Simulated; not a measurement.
The calculation used DFT PBE, scalar-relativistic, plane waves, PAW. Settings: cutoff 420 eV, Γ-centred meshes spaced at most about 0.3 Å⁻¹, and about 0.25 Å⁻¹ or finer for metals (2π included), Gaussian smearing. No spin polarisation in the final relaxations.

These are static total energies at zero pressure.

Two forms of La2F3 were relaxed alike.

1.

```
La F
1.0
     6.18317    0.00000    0.00000
    -3.09159    5.35479    0.00000
     0.00000    0.00000    4.54622
La F
2 3
Direct
  0.33333 0.66667 0.00000
  0.66667 0.33333 0.00000
  0.33333 0.66667 0.50000
  0.66667 0.33333 0.50000
  0.00000 0.00000 0.50000
```

2.

```
La F
1.0
     4.85439    0.00000    0.00000
     0.00000    4.85439    0.00000
     0.00000    0.00000    4.85439
La F
2 3
Direct
  0.50000 0.50000 0.50000
  0.00000 0.00000 0.00000
  0.50000 0.00000 0.00000
  0.00000 0.50000 0.00000
  0.00000 0.00000 0.50000
```

**Question.** Which is lower in energy, and by how much?

**Answer.** Cell 2 is lower, by 0.35 eV/atom. Cell 1 has space group P6/mmm (No. 191), 30.1 Å³/atom and no gap on its mesh; cell 2 has space group Pm-3m (No. 221), 22.9 Å³/atom and no gap. Counting F atoms around La (those within 1.25 times the shortest such distance or 1.15 times the sum of covalent radii, 1.27 where that leaves under three; the shortest distance is added where it exceeds 1.18 times the sum of covalent radii; a slash parts the counts of unlike sites), cell 1 has La 2 and cell 2 has La 6/12 from 3.4 Å. The denser one is the lower, and pressure would at first widen the difference. In cell 1, La has 2 F at 2.27 Å; F on a site of symmetry -6m2 has 2 La at 2.27 Å and 6 F at 3.57 Å; F on a site of symmetry 6/mmm has 6 F at 3.57 Å (long against covalent radii, as for large ions). In cell 2, La on its first site is surrounded by 12 F at 3.43 Å; around La on its second site lie 6 F at 2.43 Å; around F lie 2 La at 2.43 Å, 4 La at 3.43 Å and 8 F at 3.43 Å. Both come from invented guesses. A third cell relaxed alike, in P-3m1, lies 0.44 eV/atom below the lower of the two.

In P6/mmm, Pm-3m an odd number of electrons in the primitive cell allows no gap without spin; a larger cell or a magnetic state could open one. A magnetic state wasn't ruled out in cells without spin, among them P6/mmm, Pm-3m. Cells relaxed within their symmetry can be saddle points.

Cost: 3 of the runs behind this (PBE cell relaxation; inputs of 5 atoms) took 71 s to 4.3 min of wall time each, on one thread of Intel Xeon at 2.5 GHz (Skylake/Cascade Lake). Launch command: `dft run input.yaml --threads 1 --pin off --max-ram 2560MiB --backend cpu --events-out ev --progress --plain --runs-dir out`. The hosts were shared, so the times are rough. The program was a development build.
